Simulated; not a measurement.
Mo3WSe8 (P-6m2) at 2 levels of theory

One geometry, relaxed with PBE; plane waves with PAW potentials, scalar-relativistic. No spin polarisation. Gaps are the least over mesh and band path; pressure is positive in compression.

```xyz
12
Lattice="3.3207 0.0000 0.0000 -1.6604 2.8758 0.0000 0.0000 0.0000 30.3339" Properties=species:S:1:pos:R:3 pbc="T T T"
Mo    1.6604    0.9586   15.1669
Mo    0.0000    1.9172   22.7366
Mo    0.0000    1.9172    7.5972
W     1.6604    0.9586    0.0000
Se    0.0000    1.9172    1.6782
Se    0.0000    1.9172   16.8357
Se    1.6604    0.9586   24.4053
Se    1.6604    0.9586    9.2660
Se    0.0000    1.9172   28.6556
Se    0.0000    1.9172   13.4982
Se    1.6604    0.9586   21.0679
Se    1.6604    0.9586    5.9285
```

```csv
level,cutoff (eV),k mesh,gap (eV),pressure (GPa)
PBE,420,12×12×1,1.22,0.0
```

**Question.** What comes out on the same cell with LDA?

**Answer.**
| level | cutoff (eV) | k mesh | gap (eV) | pressure (GPa) |
| --- | --- | --- | --- | --- |
| LDA | 420 | 12×12×1 | 1.22 | -5.8 |

Spin-orbit coupling matters for the bands of heavy elements and is left out. The cell holds layers, chains or molecules and no dispersion correction was added, so their binding is poorly described.

It was reached by relaxing an invented guess, and it needn't be the stable form of this composition.

Wall times with 12 atoms in the input, where recorded: LDA single point, 3.5 min; PBE single point, 3.6 min; PBE cell relaxation, 4.3 min. They ran on 4 threads of Intel Xeon at 2.5 GHz (Skylake/Cascade Lake). This isn't a like-for-like benchmark. The hosts were shared with other jobs. The program was a development build.
